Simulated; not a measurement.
# ThS (rocksalt): zero-pressure volume and bulk modulus with PBEsol + D3(BJ)

An exercise on one series of results from a longer session: the logs are not shown, and one member is left open.

Computed with an electronic-structure code (DFT PBEsol + D3(BJ), scalar-relativistic, plane waves, PAW, unless a step's input says otherwise).

21 further runs of the same task are left out: 1 that didn't finish, 20 set aside as unsound or not needed.

**The structure to begin with**

Symmetry: Fm-3m, No. 225, cubic system. The conventional cell has a = 5.682 Å, b = 5.682 Å, c = 5.682 Å, α = 90.00°, β = 90.00°, γ = 90.00°. Th (site symmetry m-3m) has 6 S at 2.84 Å as nearest neighbours. S (site symmetry m-3m) has 6 Th at 2.84 Å as nearest neighbours.

As a file:

```xyz
2
Lattice="0.0000 2.8410 2.8410 2.8410 0.0000 2.8410 2.8410 2.8410 0.0000" Properties=species:S:1:pos:R:3 pbc="T T T"
Th    2.8410    2.8410    2.8410
S     0.0000    0.0000    0.0000
```

At PBE, an earlier run found 2.35 GPa for this cell of 22.931 Å³/atom (8×8×8 mesh), a metal on this mesh.

The first run:

Input file input.yaml:

```yaml
crystal:
  lattice:
    - [0.0, 2.8409996151, 2.8409996151]
    - [2.8409996151, 0.0, 2.8409996151]
    - [2.8409996151, 2.8409996151, 0.0]
  atoms:
    - { symbol: Th, position: [0.5, 0.5, 0.5] }
    - { symbol: S, position: [0.0, 0.0, 0.0] }
basis:
  ecutwfc: 420
  ecutrho_ratio: 4
kpoints:
  mp_grid: { grid: [8, 8, 8] }
hamiltonian:
  xc: pbesol
  dispersion: d3bj
scf:
  occupations: { method: gaussian, width: 0.05 }
output:
  forces: true
  stress: true
  eigenvalues: true
```

On the command line:

```bash
$ dft run input.yaml --threads 4 --pin off --max-ram 6144MiB --backend cpu --events-out ev --progress --plain --runs-dir out
```

Steps of the session up to this table: At the given cell; Stepping to 22.105 Å³/atom; Stepping to 21.980 Å³/atom; Volume × 1.02 of the new zero; Volume × 1.04 of the new zero; Volume × 1.06 of the new zero; Volume × 1.08 of the new zero.

One table of the session follows, with a row left open; its other results are not shown here.

It belongs to the step «Energy and pressure against volume». 

| volume (Å³/atom) | energy (meV/atom) | pressure (GPa) |
| --- | --- | --- |
| 21.980 | 0.00 | 0.00 |
| 22.420 | ? | ? |
| 22.859 | 14.33 | -5.04 |
| 23.299 | 31.13 | -7.17 |
| 23.738 | 53.46 | -9.08 |

Q: Estimate the row for volume (Å³/atom) = 22.420 from the others.

Worked estimate for «energy (meV/atom)». A straight line through the neighbours (21.980, 0.00) and (22.859, 14.33) gives 0.00 + (14.33 − 0.00) × (22.420 − 21.980) / (22.859 − 21.980) = 7.17; a parabola fitted to 3 rows on both sides gives 3.97.

The run gave: energy (meV/atom): 3.71; pressure (GPa): -2.66. In «energy (meV/atom)» the line misses by +3.46 and the parabola by +0.26.

Cost: 8 of the runs behind this (inputs of 2 atoms) took 0.51 to 0.63 s of wall time each (median 0.61 s), on 4 threads of Arm Neoverse V1. Of these: PBE single point, 0.51 s. The hosts were shared, and the program was a development build.
